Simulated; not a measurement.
**Notes on MnAs**

```
Mn As
1.0
     0.00000    2.54603    2.54603
     2.54603    0.00000    2.54603
     2.54603    2.54603    0.00000
Mn As
1 1
Direct
  0.00000 0.00000 0.00000
  0.50000 0.50000 0.50000
```

The numbers come from plane-wave PAW DFT: r2SCAN, collinear spin, 500 eV, 8×8×8 Γ-centred k points, fermi-dirac occupations (width 0.1 eV). Nothing was relaxed.

Magnetic state (reached from a saved solution, and it need not be the lowest): Mn1 up.

Q: Give the Bader charges.

A: Bader charges in e: Mn +0.95, As -0.95. In the mean Mn gives up most and As takes most.

Q: Give the spin moments.

A: Mn1 +4.02 μB of spin moment in Bader basins; net size 3.90 μB a cell.

Q: Metal or insulator?

A: It is a metal, with about 0.62 states/eV a cell as the mean within 0.25 eV of the Fermi level, mostly As p (53 %) and Mn d (36 %).

Q: Describe some of the short contacts.

A: Mn–As at 2.55 Å: least valence density 0.37 e/Å³ and ELF 0.42 there. These are pseudo-fields; inside the PAW spheres they differ from the all-electron ones.

Origin: a known structure type with other elements, at an estimated volume, so it need not be a known compound.

The run behind this (2 atoms in its input) needed 21 s on one thread (processor not recorded). The program was a development build.
